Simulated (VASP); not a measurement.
**VASP inputs for TlBr (strained rocksalt)**

INCAR

```
LASPH = .TRUE.
NBANDS = 17
LWAVE = .FALSE.
ENCUT = 520
LREAL = .FALSE.
LCHARG = .FALSE.
PREC = Accurate
ISIF = 2
NELM = 120
ISMEAR = -1
EDIFF = 1E-7
IBRION = -1
NSW = 0
GGA = PE
SIGMA = 0.02
```

KPOINTS

```
KPOINTS created by Atomic Simulation Environment
0
Gamma
6 6 6
0 0 0
```

KPOINTS_OPT

```
special points
7
Reciprocal
0.0000000000 0.0000000000 0.0000000000 1
0.5000000000 0.0000000000 0.5000000000 1
0.6250000000 0.2500000000 0.6250000000 1
0.3750000000 0.3750000000 0.7500000000 1
0.5000000000 0.5000000000 0.5000000000 1
0.5000000000 0.2500000000 0.7500000000 1
0.0000000000 0.0000000000 0.5000000000 1
```

POSCAR

```
Tl Br
 1.0000000000000000
     0.0000000000000000    3.3407209153999999    3.3407209153999999
     3.3975131709999999    0.0000000000000000    3.3407209153999999
     3.3975131709999999    3.3407209153999999    0.0000000000000000
 Tl  Br
   1   1
Cartesian
  0.0000000000000000  0.0000000000000000  0.0000000000000000
  3.3975131709999999  3.3407209153999995  3.3407209153999995
```

VASP ran with the recommended PBE PAW datasets (20 valence electrons in the cell).

**Question.** Predict the results.

**Answer.** gap between bands v and c 2.23 eV; least direct gap 2.23 eV; pressure 0.4 GPa.

Band v is the last that the valence electrons fill when counted band by band, and c is the next. Levels in eV from the top of v:

```csv
point,v−1,v,c,c+1
Γ,-1.55,-1.49,6.02,6.23
X,-2.09,-2.00,5.25,5.78
K,-1.81,-1.30,4.15,5.12
L,-1.38,0.00,2.23,4.15
W,-2.48,-0.86,3.90,5.12
```

Timing: the PBE single point behind this (2 atoms in its input) took 17 s of wall time on one MPI rank of Intel Xeon 6975P-C. The command was `mpirun -np 1 vasp_std`. The host was shared with other jobs, which can slow a run.
